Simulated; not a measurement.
Method: DFT PBE, scalar-relativistic, plane waves, PAW. All cells share a 420 eV cutoff and Γ-centred k meshes spaced about 0.3 Å⁻¹ or finer (0.25 for metals, 2π included). No spin polarisation.

Temperature and zero-point effects are left out.

Two relaxed structures of Si6Ge:

A.

```
Si Ge
1.0
     2.48860   -2.55203    0.00000
     2.48860    2.55203    0.00000
     0.00000    0.00000    9.06368
Si Ge
6 1
Direct
  0.74955 0.74955 0.00000
  0.25045 0.25045 0.00000
  0.00000 0.50000 0.74003
  0.50000 0.00000 0.25997
  0.00000 0.50000 0.25997
  0.50000 0.00000 0.74003
  0.50000 0.50000 0.50000
```

B.

```
Si Ge
1.0
     2.60641   -2.70003    0.00000
     2.60641    2.70003    0.00000
    -1.34580    0.00000    8.75743
Si Ge
6 1
Direct
  0.01533 0.45991 0.02136
  0.45991 0.01533 0.02136
  0.84526 0.84526 0.81622
  0.67114 0.23020 0.61462
  0.23020 0.67114 0.61462
  0.60696 0.60696 0.21347
  0.05217 0.05217 0.40100
```

Task: Which is lower in energy, and by how much?

Result: A is lower, by 52 meV/atom. A has space group Cmmm (No. 65), 16.4 Å³/atom and no gap on its mesh; B has space group Cm (No. 8), 17.6 Å³/atom and no gap. Counting Si atoms around Ge (those within 1.25 times the shortest such distance or 1.15 times the sum of covalent radii; the shortest distance is added where it is long for a bond), A has Ge 8 from 2.8 Å and B has Ge 5. The denser one is the lower, and pressure would at first widen the difference. Even the lower one lies +0.36 eV/atom against the reference forms of the elements (uncorrected), so neither is stable at this level. In A, around Si on a site of symmetry 2mm lie 8 Si at 2.48–2.68 Å; around Si on a site of symmetry 2 lie 6 Si at 2.49–2.68 Å and 2 Ge at 2.81 Å; around Ge lie 8 Si at 2.81 Å. In B, Si on a site of symmetry 1 is surrounded by 7 Si at 2.40–2.79 Å and 1 Si at 3.00 Å; around Si on a site of symmetry m lie 4 Si at 2.46–2.49 Å and 4 Si at 2.78–2.79 Å; Ge has 3 Si at 2.54–2.64 Å and 2 Si at 2.85 Å; 2 more sites not described. Both come from trial cells of a structure search, whose lowest cell (Pm, 19.5 Å³/atom) lies 136 meV/atom below the lower of the two.

With atoms moved at random, B came back. A had no clear such test and can be a saddle point. Some structure types and database cells were kept out of the candidates from the start, so a known form may be missing.

A is favoured over B, but both are overcoordinated, metallic-type arrangements rather than relatives of the tetrahedral network that silicon and germanium prefer. Four valence electrons per atom saturate four directed sp³ bonds. Spread over more neighbours, they give longer, weaker, partly delocalised contacts, as in the high-pressure forms of both elements. The Si–Ge distances of 2.81 Å in A are well beyond a normal single bond. A's advantage probably reflects its more even distribution of contacts, whereas B mixes short and strongly stretched ones. Density itself is no guide, since the much more open Pm cell is lower still.

The +0.36 eV/atom therefore mainly measures the loss of tetrahedral bonding, not an aversion between Si and Ge, which are chemically similar and form a continuous diamond-type solid solution. Neither cell could represent that alloy: a diamond lattice needs an even number of atoms per cell, and both hold an odd number. The ranking thus says nothing about Si–Ge miscibility.

Timing: 3 of the runs behind this (PBE cell relaxation; inputs of 7 to 14 atoms) took 2 to 2.3 min of wall time each, on 1 to 4 threads of Intel Xeon Platinum 8488C (Sapphire Rapids). Launch command of the longest: `dft run input.yaml --threads 4 --pin off --max-ram 10240MiB --backend cpu --events-out ev --progress --plain --runs-dir out`. The hosts were shared, and the program was a development build.
